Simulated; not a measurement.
Method: DFT PBE, scalar-relativistic, plane waves, PAW. Plane waves to 420 eV, a 12×12×12 mesh through Γ for the 3-atom cell and 0.10 eV Gaussian smearing; no spin polarisation.

Energies over the elements count from the elements' standard structures at the same level, with no fitted energy shifts.

Problem. Find a candidate orthorhombic metal made of Ge and La, with a formation energy near −0.27 eV/atom and about 30 Å³ per atom, in a cell of 3 atoms.

Solution. LaGe2, space group Immm (No. 71). La is surrounded by 8 Ge at 3.11–3.18 Å; Ge has 1 Ge at 2.37 Å and 4 La at 3.11–3.18 Å.

```
La Ge
1.0
    -2.35047    2.95220    3.21818
     2.35047   -2.95220    3.21818
     2.35047    2.95220   -3.21818
La Ge
1 2
Direct
  0.00000 0.00000 0.00000
  0.31594 0.81594 0.50000
  0.68406 0.18406 0.50000
```

- Volume per atom: 29.77 Å³
- Density: 5.28 g/cm³
- Formation energy: −0.27 eV/atom
- Gap on the 12×12×12 mesh of the 3-atom cell: 0 eV (a metal)

The structure comes from a generated guess, relaxed at this level; another structure or a mixture of phases may lie lower. The answer needn't be unique; the calculation gave this one.

A structure relaxed within its symmetry needn't be a true minimum.

Wall-clock times with 3 atoms in the input, where recorded: PBE single point, 9.2 s; PBE cell relaxation (2 runs), 2.1 to 4.5 min each. They ran on one thread of Arm Neoverse N1. This isn't a like-for-like benchmark. The hosts were shared, so the times are rough. The program was a development build.
